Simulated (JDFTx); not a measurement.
# TiSn in JDFTx: convergence with rho ratio

TiSn:

```
Ti Sn
1.0
     0.00000    2.80055    2.80055
     2.80055    0.00000    2.80055
     2.80055    2.80055    0.00000
Ti Sn
1 1
Direct
  0.03161 0.97047 0.99469
  0.51731 0.51131 0.49693
```

The cell was built by a generator and needn't be a form met in nature.

The cell isn't the ideal one: atoms moved at random, drawn with an rms of 0.15 Å.

| Item | Value |
| --- | --- |
| Program | JDFTx 1.7.0 (patched build) |
| Task | convergence study |
| Functional | PBE |
| Potentials or basis | PseudoDojo-SR-PBE-0.5-stringent with smoothed tails |
| Cutoff | 1388 eV |
| Density cutoff | 5551 eV |
| k mesh | 4 × 4 × 4 |
| Occupations | fermi-dirac, width 0.05 eV |
| Spin | no spin polarisation |

These are the settings of the first run; the series varies rho ratio, with any setting tied to it.

Hardware: 1 thread of Arm Neoverse V2 (shared host).

| rho ratio | energy less the tightest run, at zero smearing (meV/atom) | SCF cycles | CPU time (s) | peak memory (GiB) |
| --- | --- | --- | --- | --- |
| 4 | 0.00 | 12 | 200 | 0.22 |
| 5 | 0.00 | 12 | 210 | 0.23 |
| 6 | 0.00 | 12 | 210 | 0.22 |
| 8 | 0.00 | 12 | 220 | 0.23 |
| 10 | 0.00 | 12 | 230 | 0.28 |

Against the tightest run, the energy stays within 1 meV/atom from 4 on. The tightest run that finished is the yardstick and may itself not be fully converged.

Caveat, for the tightest run too: the k mesh is coarse (spacing up to 0.49 Å⁻¹), so the values aren't converged.
